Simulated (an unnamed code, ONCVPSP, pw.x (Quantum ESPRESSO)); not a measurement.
# pw.x on bcc Ra: one setting changed

Potential: optimised norm-conserving Vanderbilt (ONCV), ONCVPSP 4.0.1, PBEsol; core [Xe] 4f14 5d10, reference 6s2 6p6 7s2; waves: 6s+7s: rc 2.65 bohr, ncon 4, nbas 8, qcut 5 1/bohr, 2 projectors; 6p: rc 2.90 bohr, ncon 4, nbas 9, qcut 5.2 1/bohr, 2 projectors, debl 2.6 Ha; d scattering state at 0.28 Ha: rc 2.45 bohr, ncon 4, nbas 8, qcut 3.5 1/bohr, 2 projectors, debl 3.1 Ha; local part: polynomial inside 2.05 bohr (lpopt 5, dvloc0 0 Ha); core correction: Teter function, fcfact 5, rcfact 1.3. In the d channel the program set the typed energies aside and used 0.050, 3.150 Ha.

The reference run (k-mesh 9³, cutoffs 50/200 Ry, Fermi–Dirac 0.01 Ry, mixing_beta 0.4, conv_thr 1e-9, no spin) gives -0.34 GPa at 68.232 Å³/atom, where all-electron LAPW gives -0.37 GPa. This run, with its own iteration cap, changes conv_thr to 1.0, a wrong or extreme entry chosen on purpose.

```
&control
  calculation='scf', prefix='x', pseudo_dir='./', outdir='./tmp', tstress=.true., disk_io='none'
/
&system
  ibrav=0, nat=1, ntyp=1, ecutwfc=50, ecutrho=200, nbnd=12,
  occupations='smearing', smearing='fd', degauss=0.01
/
&electrons
  conv_thr=1, mixing_beta=0.4, electron_maxstep=70
/
ATOMIC_SPECIES
Ra 1.0 Ra.UPF
CELL_PARAMETERS angstrom
  -2.57420247 2.57420247 2.57420247
  2.57420247 -2.57420247 2.57420247
  2.57420247 2.57420247 -2.57420247
ATOMIC_POSITIONS crystal
Ra 0.0000 0.0000 0.0000
K_POINTS automatic
9 9 9 0 0 0
```

```bash
pw.x < Ra.scf.in > Ra.scf.out
```

Problem. How does the run end?

Solution. It converges in 1 iterations; the free energy moves by +4.9 meV/atom and the pressure by -3.12 GPa. The result is not a property of the crystal.

```
Message from routine setup:
     using ibrav=0 with symmetry is DISCOURAGED, use correct ibrav instead
     lattice parameter (alat)  =       8.4256  a.u.
     unit-cell volume          =     460.4524 (a.u.)^3
     number of electrons       =        10.00
     number of Kohn-Sham states=           12
     kinetic-energy cutoff     =      50.0000  Ry
     charge density cutoff     =     200.0000  Ry
     scf convergence threshold =      1.0E+00
     Exchange-correlation= PBESOL
     number of k points=    35  Fermi-Dirac smearing, width (Ry)=  0.0100
     iteration #  1     ecut=    50.00 Ry     beta= 0.40
     the Fermi energy is     6.0592 ev
!    total energy              =     -54.42533683 Ry
     estimated scf accuracy    <       0.00142905 Ry
     smearing contrib. (-TS)   =      -0.00507306 Ry
     The total energy is F=E-TS. E is the sum of the following terms:
     one-electron contribution =     -10.64956277 Ry
     hartree contribution      =       7.37641086 Ry
     xc contribution           =     -13.74136325 Ry
     ewald contribution        =     -37.40574861 Ry
     convergence has been achieved in   1 iterations
          total   stress  (Ry/bohr**3)                   (kbar)     P=      -34.56
     Message from routine punch:
     Nothing written, as per user request (disk_io='none')
```

The run took about 4 s on one core of a shared host (Intel(R) Xeon(R) 6975P-C, 128 threads, 992 GiB, load 15).

Quantum ESPRESSO was version 7.5.
